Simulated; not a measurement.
**Kick test of a cell of MgZn3O4**

It was reached by relaxing an invented guess, and it needn't be the stable form of this composition.

Method: DFT PBE, scalar-relativistic, plane waves, PAW. Plane waves to 420 eV, a k mesh through Γ of 8×8×4 on the computed 8-atom cell and Gaussian smearing (0.02 eV); no spin polarisation.

The cell below (8 atoms, space group P-4m2 (No. 115)) is relaxed within its symmetry.

```
Mg Zn O
1.0
     3.27372    0.00000    0.00000
     0.00000    3.27372    0.00000
     0.00000    0.00000    9.16625
Mg Zn O
1 3 4
Direct
  0.50000 0.50000 0.00000
  0.00000 0.00000 0.75113
  0.00000 0.00000 0.24887
  0.50000 0.50000 0.50000
  0.50000 0.00000 0.87742
  0.00000 0.50000 0.12258
  0.50000 0.00000 0.37457
  0.00000 0.50000 0.62543
```

For the test it was strained at random (σ = 1.5 % a component), the atoms were moved at random (σ = 0.05 Å), and all was relaxed again on a coarse 4×4×2 mesh (in the run’s order of axes) with 0.10 eV smearing, with no symmetry imposed.

Question: Is the structure stable against such a distortion?

Answer: It returns, within 1 meV/atom of the unmoved cell on that mesh and with the same symmetry when read at 0.1 Å. No instability shows in this cell; modes of other wave vectors, which need another repeat, aren't tested.

Wall time of the runs with 8 atoms in the input, where recorded: PBE single point, 1.9 s; PBE cell relaxation (2 runs), 22 to 67 s each. They ran on one thread of Intel Xeon 6975P-C (Granite Rapids). This isn't a like-for-like benchmark. The hosts were shared, so the times are rough. The program was a development build.
